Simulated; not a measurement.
Cu Kα1 powder pattern (kinematic, no thermal factors).
```
2θ (°)  relative intensity
 10.53                  20
 20.44                   5
 21.13                  10
 21.16                   5
 23.05                   8
 23.67                 100
 29.58                  67
 30.08                   9
 31.97                   2
 36.22                   3
 37.45                   1
 37.82                  32
 38.24                   2
 38.64                  87
 39.01                   2
 41.57                  35
 42.32                   4
 43.01                   2
 43.03                  64
 43.08                   9
 43.40                  25
 44.43                   3
 47.10                   1
 48.13                   1
 48.43                   2
 48.46                   2
 49.07                  44
 50.04                   1
 54.60                   2
 57.45                  10
 57.51                   2
 58.32                   2
 59.23                  13
 59.75                   9
 60.82                   1
 61.41                   6
 61.66                  18
 62.52                  12
 63.05                   1
 66.22                  18
 67.02                   1
 67.32                   9
 67.80                   6
 68.35                  16
 68.54                   6
 70.70                  14
 75.94                  12
 76.87                  12
 79.20                  10
 79.88                   5
 80.78                   4
 82.32                   5
 82.77                   4
 83.85                   3
 84.30                   5
 87.40                   7
 88.55                   9
```

The pattern is computed from a structure relaxed with DFT PBE, scalar-relativistic, plane waves, PAW. No spin polarisation. Its elements are Si, Ta, Ti.

Task: Give the structure.

Result: Ta₃TiSi₈.
Space group C222 (No. 21). a = 4.800 Å, b = 8.682 Å, c = 8.392 Å, α = 90.00°, β = 90.00°, γ = 90.00°
```
atom  site  symmetry       x       y       z
  Ti    2b       222  0.5000  0.0000  0.0000
  Ta    4k       ..2  0.7500  0.2500  0.7508
  Ta    2d       222  0.0000  0.0000  0.5000
  Si    4k       ..2  0.7500  0.2500  0.0905
  Si    4k       ..2  0.2500  0.2500  0.5984
  Si    4i       ..2  0.0000  0.0000  0.1505
  Si    4j       ..2  0.5000  0.0000  0.6544
```

A pattern alone doesn't exclude other cells with like lines; this is the one computed.

The cell was found from a structure generator's guess, not taken from experiment.

Wall time of the runs with 12 atoms in the input, where recorded: PBE single point, 3.4 min; PBE cell relaxation, 4.3 min. They ran on 4 threads of Intel Xeon at 2.5 GHz (Skylake/Cascade Lake). Launch command: `dft run input.yaml --threads 4 --pin off --max-ram 8192MiB --backend cpu --events-out ev --progress --plain --runs-dir out`. The times give a sense of scale, and aren't a controlled comparison. The hosts were shared, and the program was a development build.
